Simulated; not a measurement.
# SiSe2: the cost of one run

Method: DFT PBE, scalar-relativistic, plane waves, PAW, unless a step names another level.

## 1. The structure to begin with

Symmetry: R-3m, No. 166, trigonal system. Conventional cell: a = 3.508 Å, b = 3.508 Å, c = 22.226 Å, α = 90.00°, β = 90.00°, γ = 120.00°. Si (site symmetry -3m) is surrounded by 6 Se at 2.48 Å. Se (site symmetry 3m) has 3 Si at 2.48 Å as nearest neighbours.

Structure file:

```
Si Se
1.0
     1.75413    1.01275    7.40880
    -1.75413    1.01275    7.40880
     0.00000   -2.02550    7.40880
Si Se
1 2
Cartesian
  0.0000 0.0000 0.0000
  0.0000 0.0000 5.9723
  0.0000 0.0000 16.2541
```

The cell was relaxed beforehand at this level, from a generated guess; it needn't be the stable form of this composition. At a tolerance of 0.02 Å it has space group R-3m (No. 166); it has 26.32 Å³/atom, an uncorrected energy of -0.33 eV/atom over the elements.

## 2. Bands, states and charges

input.yaml

```yaml
crystal:
  lattice:
    - [1.754133683, 1.0127495541, 7.4088007838]
    - [-1.754133683, 1.0127495541, 7.4088007838]
    - [0.0, -2.0254991081, 7.4088007838]
  atoms:
    - { symbol: Si, position: [0.0, 0.0, 0.0] }
    - { symbol: Se, position: [0.2687037455, 0.2687037455, 0.2687037455] }
    - { symbol: Se, position: [0.7312962545, 0.7312962545, 0.7312962545] }
basis:
  ecutwfc: 420
kpoints:
  mp_grid: { grid: [12, 12, 12] }
  band_path:
    path:
      - [[0.0, 0.0, 0.0], [0.5, 0.5, 0.5], [0.82087623, 0.17912377, 0.5]]
      - [[0.5, -0.17912377, 0.17912377], [0.5, 0.0, 0.0], [0.0, 0.0, 0.0], [0.33956188, -0.33956188, 0.0]]
      - [[0.66043812, 0.0, 0.33956188], [0.5, 0.0, 0.5], [0.0, 0.0, 0.0]]
    npoints: 14
hamiltonian:
  xc: pbe
scf:
  occupations: { method: gaussian, width: 0.02 }
  n_extra_bands: 7
output:
  forces: true
  stress: true
  eigenvalues: true
  populations: true
  dos: { projected: true, de: 0.02, nscf_kmesh: { grid: [18, 18, 18] } }
  bader: true
```

Command:

```
> dft run input.yaml --threads 1 --pin off --max-ram 2560MiB --backend cpu --events-out ev --progress --plain --runs-dir out
```

**Question.** How long does this run take on 1 thread of Intel Xeon at 2.70GHz, shared host, and how much memory does it need?

About 2.3 min, with a peak of 0.88 GiB.
